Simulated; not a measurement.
A trial cell of P₃C₂, before relaxation:

```
P C
1.0
     2.95313   -1.70598    0.00000
     2.95313    1.70598    0.00000
    -0.02437    0.00000    8.46206
P C
3 2
Direct
  0.00000 0.00000 0.50000
  0.66820 0.66820 0.82365
  0.33180 0.33180 0.17635
  0.66685 0.66685 0.31037
  0.33315 0.33315 0.68963
```

Theory: DFT PBE, scalar-relativistic, plane waves, PAW. Cutoff 420 eV, Gaussian smearing, Γ-centred meshes. Cell and atoms relax first on a coarse mesh and then on a finer one. In between, the cell is made exact in the group found at 0.06 Å. In metals the finer mesh still leaves noise of several meV/atom or more. The steps can't lower the symmetry of their start. No spin polarisation in the relaxation; trial moments died out in a coarse test.

A guess keeps its type if space group and coordination stay and the shape of the cell changes little (axis ratios within about 15 %, angles within 6°); the volume may change.

**Question.** Does it keep its structure type, or change into something else?

**Answer.** It doesn't keep its type. The symmetry goes from C2/m (No. 12) to P-3m1 (No. 164). The volume per atom shrinks by 32.1 %, from 17.1 to 11.6 Å³. The shortest distance goes from 2.27 Å (P–C) to 1.84 Å (P–C). Counting neighbours within 15 % of an atom's shortest distance, the start has C 6, P 3/6 and the end C 4, P 2/3. In detail, at the end P on a site of symmetry -3m is surrounded by 2 C at 2.11 Å; P on a site of symmetry 3m is surrounded by 3 C at 1.84 Å; C is surrounded by 3 P at 1.84 Å and 1 P at 2.11 Å.

```cif
data_structure
_symmetry_space_group_name_H-M 'P 1'
_symmetry_Int_Tables_number 1
_cell_length_a 2.9012
_cell_length_b 2.9012
_cell_length_c 7.9416
_cell_angle_alpha 90.000
_cell_angle_beta 90.000
_cell_angle_gamma 120.000
_cell_volume 57.89
loop_
_atom_site_label
_atom_site_type_symbol
_atom_site_fract_x
_atom_site_fract_y
_atom_site_fract_z
_atom_site_occupancy
P1 P 0.00000 0.00000 0.50000 1
P2 P 0.33333 0.66667 0.86013 1
P3 P 0.66667 0.33333 0.13987 1
C1 C 0.00000 0.00000 0.23452 1
C2 C 0.00000 0.00000 0.76548 1
```

The zero of energy is the elements' standard structures at the same level; no fitted shifts are applied. The references include black phosphorus.

**Question.** At what energy does it end?

**Answer.** +0.58 eV/atom. It can't be a ground state, since the elements alone are lower.

The last run used a 12×12×6 mesh (in the run's order of axes) for its 5-atom cell and Gaussian smearing of 0.10 eV. Weakly bound directions are ill-defined at this level, which has no dispersion term. An odd number of electrons in the primitive cell allows no gap without spin; a larger cell or a magnetic state could open one. The reference forms of C and P are held partly by dispersion forces, which this level lacks. Symmetry constrained the relaxation, so the result can be a saddle point.

In counts of neighbours, a slash parts the counts of unlike sites.

Wall times with 5 atoms in the input, where recorded: PBE single point (3 runs), 5.1 to 25 s each; PBE cell relaxation (2 runs), 95 s to 3.2 min each. They ran on one thread of Intel Xeon at 2.5 GHz (Skylake/Cascade Lake). Launch command: `dft run input.yaml --threads 1 --pin off --max-ram 2560MiB --backend cpu --events-out ev --progress --plain --runs-dir out`. Each time covers all that its run computed. The hosts were shared, and the program was a development build.
